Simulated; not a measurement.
Computed with an electronic-structure code, DFT PBE, scalar-relativistic, plane waves, PAW. All cells share a 420 eV cutoff and Γ-centred k meshes spaced at most about 0.3 Å⁻¹ (2π included). No spin polarisation.

All energies are static (0 K, no zero-point motion).

Two relaxed structures of Cd3Hg2S5:

A.

```yaml
crystal:
  lattice:
    - [-2.10587, 2.10587, 14.85160]
    - [2.10587, -2.10587, 14.85160]
    - [2.10587, 2.10587, -14.85160]
  atoms:
    - { symbol: Cd, position: [0.70041, 0.70041, 0.00000] }
    - { symbol: Cd, position: [0.29959, 0.29959, 0.00000] }
    - { symbol: Cd, position: [0.50000, 0.50000, 0.00000] }
    - { symbol: Hg, position: [0.89978, 0.89978, 0.00000] }
    - { symbol: Hg, position: [0.10022, 0.10022, 0.00000] }
    - { symbol: S, position: [0.25000, 0.75000, 0.50000] }
    - { symbol: S, position: [0.84899, 0.34899, 0.50000] }
    - { symbol: S, position: [0.45059, 0.95059, 0.50000] }
    - { symbol: S, position: [0.04942, 0.54941, 0.50000] }
    - { symbol: S, position: [0.65101, 0.15101, 0.50000] }
```

B.

```yaml
crystal:
  lattice:
    - [-2.10540, 2.10540, 14.86751]
    - [2.10540, -2.10540, 14.86751]
    - [2.10540, 2.10540, -14.86751]
  atoms:
    - { symbol: Cd, position: [0.90099, 0.90099, 0.00000] }
    - { symbol: Cd, position: [0.50000, 0.50000, 0.00000] }
    - { symbol: Cd, position: [0.09901, 0.09901, 0.00000] }
    - { symbol: Hg, position: [0.69922, 0.69922, 0.00000] }
    - { symbol: Hg, position: [0.30078, 0.30078, 0.00000] }
    - { symbol: S, position: [0.35162, 0.85162, 0.50000] }
    - { symbol: S, position: [0.95050, 0.45050, 0.50000] }
    - { symbol: S, position: [0.54950, 0.04950, 0.50000] }
    - { symbol: S, position: [0.14838, 0.64838, 0.50000] }
    - { symbol: S, position: [0.75000, 0.25000, 0.50000] }
```

**Question.** Which placement of the atoms is lower in energy, and by how much?

**Answer.** They are level within the accuracy (under 1 meV/atom apart). The two share one framework of sites and differ in which element sits where. A has Cd and Hg ordered on zinc blende sites, space group I-4m2 (No. 119), 26.3 Å³/atom and a gap of 0.37 eV on its mesh; B has Cd and Hg ordered on zinc blende sites, space group I-4m2 (No. 119), 26.4 Å³/atom and a gap of 0.32 eV. Counting S atoms around Cd and Hg (those within 1.25 times the shortest such distance or 1.15 times the sum of covalent radii, 1.27 where that leaves under three), A and B both have Cd 4, Hg 4. Both come from invented guesses. Shaken at random and relaxed again, A came back. Shaken at random and relaxed again, B came back.

These runs have no spin–orbit coupling, which can matter for Hg. Kohn–Sham gaps at this level usually fall short of measured ones. The missing spin–orbit coupling can work the other way here.
